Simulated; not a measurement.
The calculation used DFT PBE, scalar-relativistic, plane waves, PAW, and for the lanthanide a 4f-in-core norm-conserving potential. Settings: cutoff 690 eV, Γ-centred meshes spaced at most about 0.3 Å⁻¹, and about 0.25 Å⁻¹ or finer for metals (2π included), Gaussian smearing. No spin polarisation.

All energies are static (0 K, no zero-point motion).

Two relaxed structures of Li₂Sm:

A.

```cif
data_structure
_symmetry_space_group_name_H-M 'P6/mmm'
_symmetry_Int_Tables_number 191
_cell_length_a 5.1197
_cell_length_b 5.1197
_cell_length_c 3.2647
_cell_angle_alpha 90.000
_cell_angle_beta 90.000
_cell_angle_gamma 120.000
_cell_volume 74.11
loop_
_atom_site_label
_atom_site_type_symbol
_atom_site_symmetry_multiplicity
_atom_site_Wyckoff_symbol
_atom_site_fract_x
_atom_site_fract_y
_atom_site_fract_z
_atom_site_occupancy
Li1 Li 2 d 0.33333 0.66667 0.50000 1
Sm1 Sm 1 a 0.00000 0.00000 0.00000 1
```

B.

```cif
data_structure
_symmetry_space_group_name_H-M 'P6_3/mmc'
_symmetry_Int_Tables_number 194
_cell_length_a 5.3754
_cell_length_b 5.3754
_cell_length_c 6.0811
_cell_angle_alpha 90.000
_cell_angle_beta 90.000
_cell_angle_gamma 120.000
_cell_volume 152.17
loop_
_atom_site_label
_atom_site_type_symbol
_atom_site_symmetry_multiplicity
_atom_site_Wyckoff_symbol
_atom_site_fract_x
_atom_site_fract_y
_atom_site_fract_z
_atom_site_occupancy
Li1 Li 2 a 0.00000 0.00000 0.00000 1
Li2 Li 2 c 0.33333 0.66667 0.25000 1
Sm1 Sm 2 d 0.33333 0.66667 0.75000 1
```

**Question.** Which would you expect to be lower, and how large is the difference?

**Answer.** A is lower, by 109 meV/atom. A has space group P6/mmm (No. 191), 24.7 Å³/atom and no gap on its mesh; B has the Ni2In type, space group P6_3/mmc (No. 194), 25.4 Å³/atom and no gap. Counting all near atoms (those within 1.25 times the shortest distance at each site; a plus sign parts nearer from farther groups; a slash parts the counts of unlike sites), A has Li 3+8, Sm 14 and B has Li 5+6/2+12, Sm 5+6. Even the lower one lies +0.14 eV/atom against the reference forms of the elements (uncorrected), so neither is stable at this level. In A, Li has 3 Li at 2.96 Å, 2 Li at 3.26 Å and 6 Sm at 3.38 Å; Sm is surrounded by 2 Sm at 3.26 Å and 12 Li at 3.38 Å. In B, Li on a site of symmetry -3m is surrounded by 2 Li at 3.04 Å, 6 Li at 3.46 Å and 6 Sm at 3.46 Å; Li on a site of symmetry -6m2 is surrounded by 5 Sm at 3.04–3.10 Å and 6 Li at 3.46 Å; Sm is surrounded by 5 Li at 3.04–3.10 Å, 6 Li at 3.46 Å and 6 Sm at 4.34 Å. Both come from invented guesses. The lowest form computed isn't among them: it has Li and Sm ordered on fcc sites, space group P-3m1 (No. 164), 26.1 Å³/atom and lies 32 meV/atom below the best shown.

Cells relaxed within their symmetry can be saddle points. Some structure types and database cells were kept out of the candidates from the start, so a known form may be missing.

The lanthanide is trivalent by construction, without f bands, f moments or other valences.
